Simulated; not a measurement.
Two states of GdFe2Si2

```
Fe Si Gd
1.0
    -0.00257    3.86555    0.00612
     3.87601   -0.00257    0.03320
     1.89236    1.92332   -5.12413
Fe Si Gd
2 2 1
Direct
  0.79701 0.25799 0.46174
  0.25556 0.71428 0.47153
  0.41541 0.42344 0.26360
  0.63094 0.53516 0.76043
  0.98099 0.00105 0.00430
```

The numbers come from plane-wave PAW DFT: PBE, 420 eV, 5×5×4 (shifted by 0, 0.5, 0 steps) k points, fermi-dirac occupations (width 0.1 eV). Nothing was relaxed.

State A: Fe1 up, Fe2 up, Gd5 up (collinear spin). State B: Fe1 down, Fe2 down, Gd5 up (collinear spin).

**Question.** Compare the two self-consistent states.

**Answer.** State B is lower by 2.4 meV an atom at zero smearing. So small a gap isn't resolved on this mesh where a state is a metal.

```
state  free energy (meV/atom)  largest moment in a small sphere (μB)  net moment (μB/cell)  gap on mesh (eV)  pressure (GPa)  largest force (eV/Å)
    A                     2.3                                   6.90                  8.85             metal             9.7                  8.34
    B                     0.0                                   6.92                  5.19             metal             9.7                  8.32
```

Origin: a cell with some sites substituted, so it need not be a known compound. Caveats: the k mesh is coarse if the cell is a metal; atoms or cell far from equilibrium; f shells without a U or exact exchange are poorly placed.

Timing: two timed runs behind this (inputs of 5 atoms) took 3 min of wall time each, on one thread (processor not recorded). The program was a development build.
